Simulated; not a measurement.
MgCl₂, settings compared

input.yaml:

```yaml
crystal:
  lattice:
    - [3.681558, 0.0, 0.0]
    - [-1.840779, 3.188326, 0.0]
    - [0.0, 0.0, 6.048964]
  atoms:
    - { symbol: Mg, position: [0.0, 0.0, 0.0] }
    - { symbol: Cl, position: [0.33333, 0.66667, 0.25] }
    - { symbol: Cl, position: [0.66667, 0.33333, 0.75] }
  symmetry: { tolerance: 0.0003 }
kpoints:
  mp_grid: { grid: [6, 6, 3], shift: [0, 0, 0] }
magnetization:
  spin_polarized: false
scf:
  occupations: { method: cold, width: 0.0316 }
hamiltonian:
  pseudopotentials: { kind: paw }
  xc: pbe
basis:
  ecutwfc: 420
output:
  forces: true
  stress: true
  eigenvalues: true
```

Run with:

```bash
dft run input.yaml --threads 1 --pin off --max-ram 2560MiB --backend cpu --events-out ev --progress --plain --runs-dir out
```

Origin of the cell: a known structure type with other elements, at an estimated volume, so it need not be a known compound.

Output of this run (shortened):

```
SCF iter   1: F=—  HF=-4088.249940 eV  Δρ=5.79e-4  dr2=4.77e-4
SCF iter   2: F=—  HF=-4088.249843 eV  S|Δr|=    0.00e0  Δρ=2.69e-4  dr2=5.36e-5
SCF iter   3: F=—  HF=-4088.249851 eV  S|Δr|=    0.00e0  Δρ=8.66e-5  dr2=3.10e-6
SCF iter   4: F=-4088.249856 eV  HF=-4088.249856 eV  S|Δr|=    0.00e0  Δρ=1.13e-5  dr2=7.73e-8
SCF 1 converged in 4 iterations: F = -4088.249856 eV  dr2 = 7.73e-8
SCF converged after 4 iterations
Stability not checked: this state was not tested for a lower state beside it, because cold or Methfessel-Paxton smearing, or corrected tetrahedra, fill the levels in a way that the test cannot read (fill_not_monotonic; […]
Free energy (F): -4088.249856 eV
Harris-Foulkes:  -4088.249856 eV  (|F-HF|=1.71e-8)
Internal energy: -4088.249856 eV  (E = F + TS)
E sigma→0 (E₀):  -4088.249856 eV
Fermi energy:    4.107598 eV
--- Per-component energies (eV) ---
  E_band       = -420.169353
  E_kinetic    = 397.393737
  E_local      = -2367.165738  (includes V_loc(G=0)·N_el)
  E_nonlocal   = 151.907876
  E_hartree    = 851.154551
  E_xc         = -243.263433
  E_vxc        = -281.441879  (∫ρ·V_xc dr)
  E_paw        = -1611.603170  (= ΣΔE_a)
  E_vpaw       = -23.168243  (= ΣTr[D̂ρ^β])
  E_aug_tail   = 0.000175  (compensation charges beyond the density's cutoff)
  E_ewald      = -1266.673853
  E_smearing   = -0.000000  (= −TS)
  Σ components = -4088.249856   (vs F -4088.249856, Δ=0.00e0)
--- Forces (eV/Å), atoms counted from 1 ---
  atom   1  Mg    -0.000000     0.000000     0.000000
  atom   2  Cl     0.000000    -0.000000    -0.959058
  atom   3  Cl    -0.000000     0.000000     0.959058
  max |Σ_I F_I| component: 0.0 eV/Å
--- Stress (GPa, compression-positive) ---
       -2.124164       0.000000       0.000000
        0.000000      -2.124164      -0.000000
        0.000000      -0.000000      -4.728392
  P = ⅓ Tr σ = -2.9922 GPa (-29.922 kbar)
```

The same input was run again with these changes:

1. `kpoints.mp_grid.grid` [6, 6, 3] → [4, 4, 2]
2. `basis.xc_grid` default → 1; `hamiltonian.xc` pbe → r2scan
3. `basis.ecutrho_ratio` default → 8
4. `scf.occupations.method` cold → fermi_dirac; `scf.occupations.width` 0.0316 → 0.2

```csv
run,end,SCF iterations,P (GPa),max force component (eV/Å),moment (μB),ΔE(σ→0) (meV/atom)
base,converged,4,-2.99,0.959,–,0
1,converged,4,-2.95,0.961,–,2.14
2,converged,6,-4.32,1.062,–,–
3,converged,4,-2.99,0.959,–,0.00
4,converged,6,-2.99,0.959,–,0.00
```

Energies are compared only where functional, datasets, charge and starting cell are the same.

Run 2: the cutoff lies below the datasets' advice.
Run 4: wide smearing.

The base run ran for 1.1 s on 1 thread of Intel(R) Xeon(R) Platinum 8375C CPU @ 2.90GHz (Ice Lake) (shared host), peak memory 0.36 GiB, from the program's own first density.
